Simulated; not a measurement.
input.yaml

```yaml
crystal:
  lattice:
    - [0.0, 2.5828969453, 2.5828969453]
    - [2.5828969453, 0.0, 2.5828969453]
    - [2.5828969453, 2.5828969453, 0.0]
  atoms:
    - { symbol: V, position: [0.125, 0.125, 0.125] }
    - { symbol: V, position: [0.875, 0.875, 0.875] }
hamiltonian:
  xc: r2scan
  pseudopotentials:
    kind: paw
    paw:
      V: "pseudopotentials/V.paw"
basis:
  ecutwfc: 500
  fft_grid_basis: typed
kpoints:
  mp_grid: { grid: [12, 12, 12], shift: [0, 0, 0] }
magnetization:
  spin_polarized: false
scf:
  occupations: { method: fermi_dirac, width: 0.1 }
  lower_state_search: "off"
output:
  stress: true
  write_density: true
  write_potential: true
  elf: true
  volumetric_format: npy
```

Output

```
Engine: dft, x86_64-unknown-linux-gnu
Pseudopotentials: kind: paw
Pseudopotential: V, paw, valence charge 13, recommended cutoff 500 eV (meta_gga) 
Functional definition: r2SCAN
  parameter k0 = 0.174
  parameter k1 = 0.065
  parameter a1 = 4.9479
  exchange = r2scan_x(k0 = k0, k1 = k1, a1 = a1)
  correlation = r2scan_c
Crystal: 2 atoms, lattice volume = 34.463 Å³
Basis set: ecut = 500 eV, 893 PW (Γ), exchange–correlation on 108×108×108 points (64 copies of the dense FFT grid, shifted against one another)
Bands: 17, of which v1, the nominal top of the filled ones, is band 13 counted from 1 (12 counted from 0)
Symmetry: 48 space group operations
Space group: Fd-3m (ITA 227), of the structure as read, at distance tolerance 3.3e-5 Å
k-points: 72 of 1728
Non-local potential: V, projectors of the file, l = 0: 3, l = 1: 2, l = 2: 3, l = 3: 1
PAW form: soft (Blöchl's): semilocal exchange-correlation on the pseudo side does not see the compensation charge
PAW frozen core: V, regenerated for the run's functional (the file was generated under x = pbe(κ = 0.804, μ = 0.2195149727645171), c = pbe(β = 0.06672455060314922))
PAW one-centre angular grid: V, 590 points (default); XC on 160 Gauss nodes
Initial density: superposition of atomic densities (neutral atoms: chi_scale 0, normalization atom), corrected by the library's trained network
Initial wavefunctions: pseudopotential atomic-orbital guess
Functional: x = r2scan, c = r2scan; τ floored in thin density (d = 2e-4 eV/Å³)
SCF iter   1: F=-5828.936787 eV  HF=-5828.840620 eV  |F-HF|=9.62e-2  |Δ(HF+E_count)|=         —  Δρ=1.53e-2  dr2=6.60e-2  dr2_τ=5.64e-2  ethr=1.77e-3  ⟨swp⟩=3.2  Hψ=5166  notcnv=0
SCF iter   2: F=-5828.989180 eV  HF=-5828.975924 eV  |F-HF|=1.33e-2  |Δ(HF+E_count)|=   1.35e-1  Δρ=6.54e-3  dr2=8.21e-3  dr2_τ=1.06e-3  ethr=2.54e-4  ⟨swp⟩=2.6  Hψ=3036  notcnv=0
SCF iter   3: F=-5828.991228 eV  HF=-5828.985647 eV  |F-HF|=5.58e-3  |Δ(HF+E_count)|=   9.72e-3  Δρ=4.14e-3  dr2=3.73e-3  dr2_τ=3.47e-4  ethr=3.16e-5  ⟨swp⟩=2.0  Hψ=2156  notcnv=0
SCF iter   4: F=-5828.992448 eV  HF=-5828.992071 eV  |F-HF|=3.78e-4  |Δ(HF+E_count)|=   6.42e-3  Δρ=9.76e-4  dr2=5.41e-4  dr2_τ=5.13e-6  ethr=1.44e-5  ⟨swp⟩=2.4  Hψ=2286  notcnv=0
SCF iter   5: F=-5828.992704 eV  HF=-5828.992676 eV  |F-HF|=2.85e-5  |Δ(HF+E_count)|=   6.05e-4  Δρ=4.52e-4  dr2=1.14e-4  dr2_τ=1.43e-6  ethr=2.08e-6  ⟨swp⟩=2.0  Hψ=1899  notcnv=0
SCF iter   6: F=-5828.992787 eV  HF=-5828.992781 eV  |F-HF|=5.61e-6  |Δ(HF+E_count)|=   1.05e-4  Δρ=1.37e-4  dr2=2.81e-6  dr2_τ=3.19e-7  ethr=4.38e-7  ⟨swp⟩=2.0  Hψ=1953  notcnv=0
SCF iter   7: F=-5828.992798 eV  HF=-5828.992797 eV  |F-HF|=5.04e-7  |Δ(HF+E_count)|=   1.61e-5  Δρ=4.17e-5  dr2=3.45e-7  dr2_τ=1.51e-8  ethr=1.08e-8  ⟨swp⟩=2.7  Hψ=2301  notcnv=0
SCF iter   8: F=-5828.992798 eV  HF=-5828.992798 eV  |F-HF|=1.95e-8  |Δ(HF+E_count)|=   8.70e-7  Δρ=1.02e-5  dr2=2.43e-8  dr2_τ=7.56e-10  ethr=3.85e-10  ⟨swp⟩=9.0  Hψ=7981  notcnv=0
SCF 1 converged in 8 iterations: F = -5828.992798 eV  dr2 = 2.43e-8
SCF converged after 8 iterations
Free energy (F): -5828.992798 eV
Harris-Foulkes:  -5828.992798 eV  (|F-HF|=1.95e-8)
Internal energy: -5828.849022 eV  (E = F + TS)
E sigma→0 (E₀):  -5828.920910 eV
Entropy (-TS):   -0.143776 eV (-71.888 meV/atom)
Fermi energy:    12.347583 eV
--- Per-component energies (eV) ---
  E_band       = -422.076354
  E_kinetic    = 677.351601
  E_local      = -2521.841678  (includes V_loc(G=0)·N_el)
  E_nonlocal   = -76.052581
  E_hartree    = 1131.794391
  E_xc         = -249.692393
  E_vxc        = -364.629486  (∫ρ·V_xc dr)
  E_paw        = -2252.224854  (= ΣΔE_a)
  E_vpaw       = -425.672979  (= ΣTr[D̂ρ^β])
  E_aug_tail   = 0.000398  (compensation charges beyond the density's cutoff)
  E_vtau       = 25.187332  (kinetic-family band-sum trace: ∫τ·v_τ [+ j·A + Jᵃ·Aᵃ] dr)
  E_ewald      = -2537.652344
  E_core_change = -0.531562  (= ΣΔE_core)
  E_smearing   = -0.143776  (= −TS)
  E_closure    = -0.000000  (closes the sum)
  Σ components = -5828.992798   (vs F -5828.992798, Δ=0.00e0)
--- Stress (GPa, compression-positive) ---
        2.675971       0.000000       0.000000
        0.000000       2.675971      -0.000000
       -0.000000       0.000000       2.675971
  P = ⅓ Tr σ = 2.6760 GPa (26.760 kbar)
--- Band table (eV; the first three rows and the last of 72) ---
  k-point 0: bands = ["-53.9743", "-53.1562", "-26.9379", "-26.9379", "-26.9379", "-25.8759", "-25.8759", "-25.8759", "6.5239", "11.1151", "11.1151", "11.6726", "11.6726", "11.6726", "14.0534", "14.0534", "14.0534"]
  k-point 1: bands = ["-53.9641", "-53.1669", "-26.9479", "-26.9479", "-26.9387", "-25.8764", "-25.8655", "-25.8655", "6.6672", "11.0154", "11.0154", "11.6794", "11.8232", "11.8232", "13.9051", "14.0371", "14.0371"]
  k-point 2: bands = ["-53.9350", "-53.1978", "-26.9745", "-26.9745", "-26.9415", "-25.8772", "-25.8380", "-25.8380", "7.0841", "10.8866", "10.8866", "11.7175", "12.0590", "12.0590", "13.4833", "14.0369", "14.0369"]
  k-point 71: bands = ["-53.5715", "-53.5715", "-27.2161", "-27.2161", "-26.4075", "-26.4075", "-25.6021", "-25.6021", "9.6915", "9.6915", "12.1762", "12.1762", "12.8300", "12.8300", "13.1402", "13.1402", "16.7110"]
```

Launched by

```sh
dft run input.yaml --threads 1 --pin off --max-ram 3584MiB --backend cpu --events-out ev --progress --plain --runs-dir out
```

On 1 thread of Intel(R) Xeon(R) Platinum 8259CL CPU @ 2.50GHz (Skylake/Cascade Lake) (shared host) this took about 9.1 s of wall time and 9.1 s of CPU time.
